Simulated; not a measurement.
Computed with DFT PBE, scalar-relativistic, plane waves, PAW. Cutoff 420 eV, Γ-centred meshes of about 0.25 Å⁻¹ or finer for metals and 0.3 Å⁻¹ for insulators (2π included), Gaussian smearing. No spin polarisation.

These are static total energies at zero pressure.

Two relaxed structures of In₇S:

A.

```
CELL_PARAMETERS angstrom
0.00000 4.75660 4.75660
4.75660 0.00000 4.75660
4.75660 4.75660 0.00000
ATOMIC_POSITIONS crystal
In 0.50000 0.50000 0.50000
In 0.00000 0.00000 0.50000
In 0.50000 0.00000 0.50000
In 0.00000 0.50000 0.50000
In 0.50000 0.50000 0.00000
In 0.00000 0.50000 0.00000
In 0.50000 0.00000 0.00000
S 0.00000 0.00000 0.00000
```

B.

```
CELL_PARAMETERS angstrom
7.16611 0.00000 0.00000
0.00000 7.16611 0.00000
0.00000 0.00000 4.51473
ATOMIC_POSITIONS crystal
In 0.00000 0.50000 0.50000
In 0.50000 0.00000 0.50000
In 0.73561 0.73561 0.00000
In 0.26439 0.26439 0.00000
In 0.26439 0.73561 0.00000
In 0.73561 0.26439 0.00000
In 0.50000 0.50000 0.50000
S 0.00000 0.00000 0.00000
```

Question: Which form is favoured at zero pressure, and by what margin per atom?

Answer: A is lower, by 23 meV/atom. A has In and S ordered on fcc sites, space group Fm-3m (No. 225), 26.9 Å³/atom and no gap on its mesh; B has space group P4/mmm (No. 123), 29.0 Å³/atom and no gap. Counting In atoms around S (those within 1.25 times the shortest such distance or 1.15 times the sum of covalent radii, 1.27 where that leaves under three; the shortest distance is added where it exceeds 1.18 times the sum of covalent radii), A has S 12 from 3.4 Å and B has S 4. The denser one is the lower, and pressure would at first widen the difference. Both come from trial cells of a structure search, whose lowest cell (P-3m1, 28.2 Å³/atom) lies 58 meV/atom below the lower of the two.

For metals, differences of a few meV/atom aren't resolved. Cells relaxed within their symmetry can be saddle points. Some types were kept out of the candidates beforehand, so the set may lack a known form.

Cost: 3 of the runs behind this (PBE cell relaxation; inputs of 8 to 16 atoms) needed 18 s to 6.7 min of wall time each, on one thread of Intel Xeon 6975P-C (Granite Rapids). Launch command: `dft run input.yaml --threads 1 --pin off --max-ram 2560MiB --backend cpu --events-out ev --progress --plain --runs-dir out`. The hosts were shared, so the times are rough. The program was a development build.
